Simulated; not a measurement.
Theory: DFT PBE, scalar-relativistic, plane waves, PAW. Settings: cutoff 420 eV, Γ-centred meshes spaced at most about 0.3 Å⁻¹, and about 0.25 Å⁻¹ or finer for metals (2π included), Gaussian smearing. Spin is collinear in cells that carry moments; the others ran without spin or lost their moments.

Each guess is relaxed in cell and atoms at zero pressure, on a coarse mesh first where it starts far from rest and then on a converged one. The steps can't lower the symmetry of the start, but it can rise. Energies are static (0 K, no zero-point motion).

Two unrelaxed guesses for TaMn2N3:

A. (collinear spin from parallel moments)

```cif
data_structure
_symmetry_space_group_name_H-M 'P6/mmm'
_symmetry_Int_Tables_number 191
_cell_length_a 5.1153
_cell_length_b 5.1153
_cell_length_c 3.7640
_cell_angle_alpha 90.000
_cell_angle_beta 90.000
_cell_angle_gamma 120.000
_cell_volume 85.30
loop_
_atom_site_label
_atom_site_type_symbol
_atom_site_symmetry_multiplicity
_atom_site_Wyckoff_symbol
_atom_site_fract_x
_atom_site_fract_y
_atom_site_fract_z
_atom_site_occupancy
Ta1 Ta 1 b 0.00000 0.00000 0.50000 1
Mn1 Mn 2 d 0.33333 0.66667 0.50000 1
N1 N 3 g 0.50000 0.00000 0.50000 1
```

B. (collinear spin from parallel moments)

```cif
data_structure
_symmetry_space_group_name_H-M 'P4/mmm'
_symmetry_Int_Tables_number 123
_cell_length_a 3.1555
_cell_length_b 3.1555
_cell_length_c 7.7198
_cell_angle_alpha 90.000
_cell_angle_beta 90.000
_cell_angle_gamma 90.000
_cell_volume 76.87
loop_
_atom_site_label
_atom_site_type_symbol
_atom_site_symmetry_multiplicity
_atom_site_Wyckoff_symbol
_atom_site_fract_x
_atom_site_fract_y
_atom_site_fract_z
_atom_site_occupancy
Ta1 Ta 1 a 0.00000 0.00000 0.00000 1
Mn1 Mn 2 h 0.50000 0.50000 0.68951 1
N1 N 1 c 0.50000 0.50000 0.00000 1
N2 N 1 d 0.50000 0.50000 0.50000 1
N3 N 1 b 0.00000 0.00000 0.50000 1
```

**Question.** Do they relax into the same structure? If not, which is lower?

**Answer.** No. A ends lower, by 21 meV/atom. A: P6/mmm at 14.2 Å³/atom → P6/mmm at 13.0 Å³/atom; B: P4/mmm at 12.8 Å³/atom → P4/mmm at 11.3 Å³/atom. Counting N atoms around Mn and Ta (those within 1.25 times the shortest such distance or 1.15 times the sum of covalent radii, 1.27 where that leaves under three; a plus sign parts nearer from farther groups; the shortest distance is added where it exceeds 1.18 times the sum of covalent radii), the end of A has Ta 6 from 2.9 Å, Mn 3 and the end of B has Ta 4, Mn 1+1. End of A. Conventional cell: a = 5.783 Å, c = 2.693 Å. Around Ta lie 2 Ta at 2.69 Å, 6 N at 2.89 Å and 6 Mn at 3.34 Å; around Mn lie 3 N at 1.67 Å, 2 Mn at 2.69 Å, 6 N at 3.17 Å, 3 Mn at 3.34 Å and 3 Ta at 3.34 Å; N has 2 Mn at 1.67 Å, 2 N at 2.69 Å, 2 Ta at 2.89 Å and 4 N at 2.89 Å. End of B. Conventional cell: a = 2.968 Å, c = 7.666 Å. Around Ta lie 4 N at 2.10 Å, 8 Mn at 2.94 Å and 4 Ta at 2.97 Å; Mn is surrounded by 1 N at 1.78 Å, 1 N at 2.06 Å, 4 N at 2.75 Å and 4 Ta at 2.94 Å; around N on its first site lie 2 Mn at 2.06 Å and 4 Ta at 2.10 Å; 2 more sites not described.

Ends held by symmetry can be saddle points. Neither end is the lowest form computed: that has space group P6/mmm (No. 191) and lies 0.49 eV/atom below the better end. Even the lowest of the cells shown lies +0.66 eV/atom against the elements. For metals, differences of a few meV/atom aren't resolved. Spin–orbit coupling, which can matter for Ta, is left out. Another magnetic order may lie lower. Some types were kept out of the candidates beforehand, so the set may lack a known form.
